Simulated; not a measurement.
A strain series on KH (zincblende): epitaxial in the xy plane

KH built on the zincblende prototype, relaxed with r2SCAN in a plane-wave code, then strained (epitaxial in the xy plane; changes of length per length, axes as in the cell below) with the atoms relaxed again within the symmetry that is left. The symmetry is F-43m (No. 216, cubic); conventional cell a = 6.208 Å, 29.91 Å³ an atom. Around K lie 4 H at 2.69 Å; around H lie 4 K at 2.69 Å. (Calculated; spin-unpolarised; the phase may be known or hypothetical.)

```
K H
1.0
     0.00000    3.10423    3.10423
     3.10423    0.00000    3.10423
     3.10423    3.10423    0.00000
K H
1 1
Direct
  0.00000 0.00000 0.00000
  0.25000 0.25000 0.25000
```

Gaps are the least over each mesh (PBE 8×8×8, r2SCAN 8×8×8, HSE06 6×6×6 when unstrained) and the special points, which keep their unstrained names; stress is the change from the unstrained cell, compression positive.

```tsv
strain (%)	free normal strain (%)	gap, PBE (eV)	gap, r2SCAN (eV)	gap, HSE06 (eV)	edges, HSE06	in-plane stress, r2SCAN (GPa)	energy rise, r2SCAN (meV/atom)
-4.0	+5.83	3.554	3.942	4.559	X → X	+0.27	1.3
-1.89	+2.86	3.642	3.943	4.595	X → L	+0.11	0.2
0.0	0.00	3.645	3.946	4.598	X → L	0.00	0.0
```

Q: Estimate the row for a strain of -2.49 %.

A:
```tsv
strain (%)	free normal strain (%)	gap, PBE (eV)	gap, r2SCAN (eV)	gap, HSE06 (eV)	edges, HSE06	in-plane stress, r2SCAN (GPa)	energy rise, r2SCAN (meV/atom)
-2.49	+3.77	3.641	3.942	4.594	X → L	+0.15	0.4
```

With HSE06 the edges change from X → X (indirect) to X → L (indirect) between -4.0 and -2.49 %. With r2SCAN the edges change from X → X (indirect) to X → L (indirect) between -4.0 and -2.49 %. With PBE the edges change from X → X (indirect) to X → L (indirect) between -4.0 and -2.49 %.

The meshes of the hybrids are coarse, so their gaps aren't converged to the digits shown.

Wall times with 2 atoms in the input: PBE single point (4 runs), 1.1 to 6.1 s each; r2SCAN single point (4 runs), 3.4 to 16 s each; HSE06 single point (4 runs), 24 s to 2.7 min each. They ran on 2 to 4 threads (processor not recorded). Each time covers all that its run computed. The program was a development build.
